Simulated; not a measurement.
## Two states of VF2

```
CELL_PARAMETERS angstrom
4.96022 0.00000 0.00000
0.00000 4.96022 0.00000
0.00000 0.00000 3.26061
ATOMIC_POSITIONS crystal
V 0.00000 0.00000 0.00000
V 0.50000 0.50000 0.50000
F 0.30400 0.30400 0.00000
F 0.69600 0.69600 0.00000
F 0.80400 0.19600 0.50000
F 0.19600 0.80400 0.50000
```

Level: PBE, with U_eff = 6.54 eV on V d (all-electron-ortho-atomic projectors); 420 eV; 5×5×7 Γ-centred mesh; gaussian occupations (width 0.0139 eV); the program, fixed geometry.

State A: V1 up, V2 up (collinear spin). State B: V1 up, V2 down (collinear spin).

**Question.** Compare the two self-consistent states.

**Answer.** They are level within 1 meV an atom.

```csv
state,free energy (meV/atom),largest moment in a small sphere (μB),net moment (μB/cell),gap on mesh (eV),pressure (GPa),largest force (eV/Å)
A,0.5,2.33,6.00,3.48,2.4,0.01
B,0.0,2.33,0.00,4.47,2.4,0.00
```

Origin: a known structure type with other elements, at an estimated volume, so it need not be a known compound. Caveats: an odd or shifted mesh can miss the band edges, so this level's true gap may be smaller.

Time and hardware: of two timed runs behind this (inputs of 6 atoms), the shorter took 35 s of wall time and the longer 42 s, on one thread (processor not recorded). The program was a development build.
